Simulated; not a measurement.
**BaC₂, a known structure type with other elements, at an estimated volume**

```
CELL_PARAMETERS angstrom
0.00000 4.33986 0.00000
4.33986 0.00000 0.00000
2.16993 2.16993 -3.46526
ATOMIC_POSITIONS crystal
Ba 0.00000 0.00000 0.00000
C 0.41200 0.41200 0.17600
C 0.58800 0.58800 0.82400
```

Level: PBE, no spin polarisation; 420 eV; 7×7×7 Γ-centred mesh; fermi-dirac occupations (width 0.1104 eV); the program, fixed geometry.

What is the band gap?

The gap is 1.40 eV, indirect (the least direct gap found is 2.32 eV).

What is the formation energy?

0.12 eV an atom against the elements' usual phases (free molecules for gases, crystals otherwise, with no correction for O₂ or N₂), so at this geometry it isn't bound against them. Relaxing would lower it.

Which atom feels the largest force, and which way?

The largest is on C2 (and as large on other atoms): 3.27 eV/Å, components (0.00, 0.00, -3.27). It makes 180° with the line to a nearest neighbour, C3 at 1.22 Å, pointing away from it.

Is the cell too large or too small?

The pressure is 6.8 GPa (compression positive), so with the atoms held at these fractions the cell would first expand; the forces are large, so a full relaxation may end otherwise. The principal stresses 1.7, 1.7, 17.0 GPa differ, so its shape would change too.

Origin: a known structure type with other elements, at an estimated volume, so it need not be a known compound. Caveats: atoms or cell far from equilibrium.

Time and hardware: the run behind this (3 atoms in its input) needed 32 s of wall time on one thread (processor not recorded). The program was a development build.
